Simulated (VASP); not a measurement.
**VASP 6.6.1 run: K2S**

INCAR

```
GGA = PE
ISIF = 2
PREC = Accurate
NELM = 120
MAGMOM = 3 3 3
ENCUT = 520
NSW = 0
LWAVE = .FALSE.
NELECT = 24.1
LASPH = .TRUE.
SIGMA = 0.02
EDIFF = 1E-7
NBANDS = 19
IBRION = -1
ISMEAR = -1
ISPIN = 2
LCHARG = .FALSE.
LREAL = .FALSE.
```

KPOINTS

```
KPOINTS created by Atomic Simulation Environment
0
Gamma
6 6 6
0 0 0
```

POSCAR

```
S  K
 1.0000000000000000
     0.0000000000000000    3.6657292831000001    3.7304555175999998
     3.6657292831000001    0.0000000000000000    3.7304555175999998
     3.6657292831000001    3.6657292831000001    0.0000000000000000
 S   K
   1   2
Cartesian
  0.0000000000000000  0.0000000000000000  0.0000000000000000
  1.8328646415500001  1.8328646415500001  1.8652277587999997
  5.4985939246500015  5.4985939246500015  5.5956832764000000
```

The recommended PBE PAW datasets give the neutral cell 24 valence electrons.

Command

```
mpirun -np 1 vasp_std
```

Q: How does this run end, and what does it give?

A: It converged. Results: pressure 1.7 GPa; magnetic moment of the cell 0.00 μB.

OSZICAR

```
N       E                     dE             d eps       ncg     rms          rms(c)
DAV:   1     0.163345241257E+03    0.16335E+03   -0.10650E+04  2280   0.107E+03
DAV:   2     0.838765287689E+01   -0.15496E+03   -0.15059E+03  2562   0.307E+02
DAV:   3    -0.415412424193E+01   -0.12542E+02   -0.12468E+02  4016   0.669E+01
DAV:   4    -0.446238083099E+01   -0.30826E+00   -0.30785E+00  3250   0.981E+00
DAV:   5    -0.447581496739E+01   -0.13434E-01   -0.13433E-01  3623   0.141E+00    0.209E+01
DAV:   6    -0.874862230922E+01   -0.42728E+01   -0.65949E+00  2485   0.136E+01    0.786E+00
DAV:   7    -0.915066111808E+01   -0.40204E+00   -0.13755E+00  2457   0.687E+00    0.476E+00
DAV:   8    -0.915104104642E+01   -0.37993E-03   -0.12085E-01  3217   0.173E+00    0.275E+00
DAV:   9    -0.914987056344E+01    0.11705E-02   -0.19420E-02  2919   0.863E-01    0.100E+00
DAV:  10    -0.915356692191E+01   -0.36964E-02   -0.58615E-03  2790   0.497E-01    0.374E-01
DAV:  11    -0.915497537961E+01   -0.14085E-02   -0.13194E-03  2615   0.227E-01    0.255E-01
DAV:  12    -0.915627577048E+01   -0.13004E-02   -0.13439E-03  2563   0.173E-01    0.104E-01
DAV:  13    -0.915645469130E+01   -0.17892E-03   -0.22800E-04  3063   0.761E-02    0.286E-02
DAV:  14    -0.915647952143E+01   -0.24830E-04   -0.16530E-05  2926   0.270E-02    0.153E-02
DAV:  15    -0.915650452541E+01   -0.25004E-04   -0.33189E-05  2550   0.208E-02    0.690E-03
DAV:  16    -0.915650770136E+01   -0.31760E-05   -0.59767E-06  2750   0.987E-03    0.246E-03
DAV:  17    -0.915650792523E+01   -0.22386E-06   -0.25813E-07  2432   0.270E-03    0.100E-03
DAV:  18    -0.915650807975E+01   -0.15453E-06   -0.84513E-08  2217   0.160E-03    0.616E-04
DAV:  19    -0.915650813568E+01   -0.55926E-07   -0.21800E-08  1934   0.876E-04
   1 F= -.91565081E+01 E0= -.91561844E+01  d E =-.647445E-03  mag=     0.0000
```

Standard output (part)

```
POSCAR found type information on POSCAR S K
 POSCAR found :  2 types and       3 ions
 LDA part: xc-table for (Slater+PW92), standard interpolation
 POSCAR, INCAR and KPOINTS ok, starting setup
 WAVECAR not read
 entering main loop
 the old and the new charge density differ
    0.209E+01
```

The cell is charged and sits in a uniform background.

On sound settings PBE gives a gap of 2.40 eV on its mesh and a pressure of 0.7 GPa for the intended cell.

The VASP run behind this (3 atoms in its input) took 2.3 min on one MPI rank of Intel Xeon Platinum 8488C. The host was shared with other jobs.
